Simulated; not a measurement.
## Two states of VF₂

```xyz
6
Lattice="4.9316 0.0000 0.0000 0.0000 4.9316 0.0000 0.0000 0.0000 3.2418" Properties=species:S:1:pos:R:3 pbc="T T T"
V     0.0000    0.0000    0.0000
V     2.4658    2.4658    1.6209
F     1.4992    1.4992    0.0000
F     3.4324    3.4324    0.0000
F     3.9650    0.9666    1.6209
F     0.9666    3.9650    1.6209
```

The numbers come from plane-wave PAW DFT: PBE, with U_eff = 4.74 eV on V d (all-electron-ortho-atomic projectors), 420 eV, 5×5×7 Γ-centred k points, fermi-dirac occupations (width 0.0416 eV). Nothing was relaxed.

State A: V1 up, V2 down (collinear spin). State B: V1 up, V2 up (collinear spin).

Problem. Which state is lower, and how do they differ?

Solution. They are level within 1 meV an atom.

```csv
state,free energy (meV/atom),largest moment in a small sphere (μB),net moment (μB/cell),gap on mesh (eV),pressure (GPa),largest force (eV/Å)
A,0.0,2.31,0.00,3.73,2.3,0.00
B,0.6,2.31,6.00,2.80,2.4,0.01
```

Origin: a known structure type with other elements, at an estimated volume, so it need not be a known compound. Caveats: an odd or shifted mesh can miss the band edges, so this level's true gap may be smaller.

Run times: of two timed runs behind this (inputs of 6 atoms), the shorter needed 55 s of wall time and the longer 73 s, on one thread (processor not recorded). The program was a development build.
